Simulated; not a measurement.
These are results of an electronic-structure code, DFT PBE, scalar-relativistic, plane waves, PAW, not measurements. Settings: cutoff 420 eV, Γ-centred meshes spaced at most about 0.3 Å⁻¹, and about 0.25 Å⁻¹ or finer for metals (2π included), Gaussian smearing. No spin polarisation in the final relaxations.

All energies are static (0 K, no zero-point motion).

Compare these two cells of CuSn₃, each relaxed at this level.

A.

```cif
data_structure
_symmetry_space_group_name_H-M 'P4/mmm'
_symmetry_Int_Tables_number 123
_cell_length_a 3.3070
_cell_length_b 3.3070
_cell_length_c 8.5673
_cell_angle_alpha 90.000
_cell_angle_beta 90.000
_cell_angle_gamma 90.000
_cell_volume 93.69
loop_
_atom_site_label
_atom_site_type_symbol
_atom_site_symmetry_multiplicity
_atom_site_Wyckoff_symbol
_atom_site_fract_x
_atom_site_fract_y
_atom_site_fract_z
_atom_site_occupancy
Cu1 Cu 1 c 0.50000 0.50000 0.00000 1
Sn1 Sn 2 g 0.00000 0.00000 0.79871 1
Sn2 Sn 1 d 0.50000 0.50000 0.50000 1
```

B.

```cif
data_structure
_symmetry_space_group_name_H-M 'P-4m2'
_symmetry_Int_Tables_number 115
_cell_length_a 4.7800
_cell_length_b 4.7800
_cell_length_c 5.2420
_cell_angle_alpha 90.000
_cell_angle_beta 90.000
_cell_angle_gamma 90.000
_cell_volume 119.77
loop_
_atom_site_label
_atom_site_type_symbol
_atom_site_symmetry_multiplicity
_atom_site_Wyckoff_symbol
_atom_site_fract_x
_atom_site_fract_y
_atom_site_fract_z
_atom_site_occupancy
Cu1 Cu 1 c 0.50000 0.50000 0.50000 1
Sn1 Sn 1 a 0.00000 0.00000 0.00000 1
Sn2 Sn 2 g 0.50000 0.00000 0.33430 1
```

Question: Which would you expect to be lower, and how large is the difference?

Answer: A is lower, by 119 meV/atom. A has space group P4/mmm (No. 123), 23.4 Å³/atom and no gap on its mesh; B has space group P-4m2 (No. 115), 29.9 Å³/atom and no gap. Counting all near atoms (those within 1.25 times the shortest distance at each site; a plus sign parts nearer from farther groups; a slash parts the counts of unlike sites), A has Cu 8+4, Sn 12/4+9 and B has Cu 4, Sn 2+2/4. The denser one is the lower, and pressure would at first widen the difference. Even the lower one lies +0.11 eV/atom against the reference forms of the elements (uncorrected), so neither is stable at this level. Both come from invented guesses.

Cells relaxed within their symmetry can be saddle points.

Of two of the runs behind this (PBE cell relaxation; inputs of 4 atoms), the shorter took 3.5 min of wall time and the longer 4.2 min, on one thread of Intel Xeon Platinum 8259CL (Skylake/Cascade Lake). Launch command: `dft run input.yaml --threads 1 --pin off --max-ram 2560MiB --backend cpu --events-out ev --progress --plain --runs-dir out`. The hosts were shared with other jobs. The program was a development build.
